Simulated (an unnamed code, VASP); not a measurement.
# Two plane-wave programs on CsBr

```
CELL_PARAMETERS angstrom
0.00000 4.09177 4.09177
4.09177 0.00000 4.09177
4.09177 4.09177 0.00000
ATOMIC_POSITIONS crystal
Cs 0.00000 0.00000 0.00000
Br 0.25000 0.25000 0.25000
```

Alike in both runs: task single point; functional HSE06; k mesh 2 × 2 × 2; no spin polarisation.

```csv
,VASP,unnamed code
version,VASP 6.6.1,unnamed code
potentials or method,"VASP PAW PBE potentials, release 64 (Cs_sv, Br)",plane waves
plane-wave cutoff (eV),520,500
occupations,"gaussian, width 0.01 eV",fixed
valence electrons in the cell,16,16
```

|  | VASP | unnamed code | unnamed code less VASP |
| --- | --- | --- | --- |
| gap on the k mesh at the Fermi level (eV) | 5.04 | 5.03 | -0.008 |
| pressure (GPa) | 0.0 | 0.0 | +0.04 |

The unnamed code warned: «stress_exchange_threshold_loose».

Caveats: the k mesh is coarse (spacing up to 0.66 Å⁻¹), so the values aren't converged, least of all with exact exchange; the PAW data sets were made with another functional, which shifts forces and pressure a little (VASP); spin-orbit coupling is left out, which moves the levels of the heavy elements. A k mesh can miss the band edges.

Time and hardware:

|  | VASP | unnamed code |
| --- | --- | --- |
| wall time | not given | 27 s |
| run on | 1 core | 4 threads |
| processor | Intel Xeon Platinum 8488C (Sapphire Rapids) | not recorded |
| launch command | `mpirun -np 1 vasp_std > vasp.out` | `dft run input.yaml --threads 4 --pin off --max-ram 3686MiB --backend cpu --events-out ev --progress --plain --runs-dir out` |

Each run was timed once on a shared host, so it is rough. A time includes anything else that the run computed. The unnamed code was a development build.
